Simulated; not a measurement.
## Si₇Ge polymorphs, one row open

These are results of DFT PBE, scalar-relativistic, plane waves, PAW, not measurements. All cells share a 420 eV cutoff and Γ-centred k meshes spaced about 0.3 Å⁻¹ or finer (0.25 for metals, 2π included). No spin polarisation.

These are static total energies at zero pressure. Rows are sorted by volume; energies count from the lowest form computed. Coordination counts Si atoms around Ge (those within 1.25 times the shortest such distance or 1.15 times the sum of covalent radii).

```
row    form    source  atoms  coordination  V (Å³/atom)  gap on mesh (eV)  ΔE (meV/atom)
  1  P6_3mc  invented     16          Ge 4         20.8              0.27              ?
  2   P-43m  invented      8          Ge 4         20.8              0.42              0
  3    R-3m  invented     16          Ge 3         20.8              0.54              0
  4     R3m  invented      8          Ge 4         20.8              0.55              1
  5   P-4m2  invented      8          Ge 4         20.8              0.56              0
```

The cell of row 1:

```xyz
16
Lattice="7.7463 0.0000 0.0000 -3.8731 6.7085 0.0000 0.0000 0.0000 6.4009" Properties=species:S:1:pos:R:3 pbc="T T T"
Si    0.0000    4.4723    5.6382
Si    1.9437    5.5945    0.0019
Si    0.0000    2.2279    0.0019
Si   -1.9437    5.5945    0.0019
Si    3.8731    4.5029    5.5845
Si    1.9101    1.1028    5.5845
Si    5.8362    1.1028    5.5845
Si    1.9631    5.6057    2.3841
Si    0.0000    2.2056    2.3841
Si   -1.9631    5.6057    2.3841
Si    3.8731    2.2362    2.4378
Si    3.8731    4.4806    3.2024
Si    1.9294    1.1140    3.2024
Si    5.8168    1.1140    3.2024
Ge    3.8731    2.2362    0.0055
Ge    0.0000    4.4723    3.2059
```

Problem. Estimate the missing energy, and say where the row ranks.

Solution. 11 meV/atom, which puts it above row 4, the highest in the table. Counting Si atoms around Ge, row 1 and the lowest form (row 2) both have Ge 4.

An observed structure of this formula, if there is one, may be missing.

Kohn–Sham gaps at this level usually fall short of measured ones. Cells relaxed within their symmetry can be saddle points. Some types were kept out of the candidates beforehand, so the set may lack a known form.

The coordinates of row 1 describe an ordered hexagonal-diamond (lonsdaleite) lattice, and its 11 meV/atom is probably the cost of stacking rather than of Ge placement. Nearest-neighbour tetrahedral bonding is retained and the volume is unchanged, but some bonds are eclipsed instead of staggered, which is slightly unfavourable beyond the first shell. This is why counting Ge neighbours cannot predict the penalty.

The other four rows, presumably orderings on the cubic diamond lattice, are almost degenerate. Even row 3, where Ge has only three Si neighbours, costs nothing resolvable, as expected for two isovalent elements of similar size and electronegativity. Such a weak ordering preference fits the well-known random solid solution of Si and Ge, since configurational entropy would easily outweigh it.

The gaps vary far more than the energies, but their order is less secure: silicon-like conduction minima lie away from high-symmetry points, and different cells fold and sample them differently. The table therefore doesn't establish that Ge ordering itself tunes the gap.

Wall-clock times, where recorded: PBE cell relaxation (10 runs, 8 to 16 atoms), 23 s to 8.4 min each on one thread; PBE phonon run, 10 min on 3 threads. They ran on Intel Xeon at 2.5 GHz (Skylake/Cascade Lake). Launch command of the longest: `dft run input.yaml --threads 3 --pin off --max-ram 7680MiB --backend cpu --events-out ev --progress --plain --runs-dir out`. Each time covers all that its run computed. The hosts were shared with other jobs. The program was a development build.
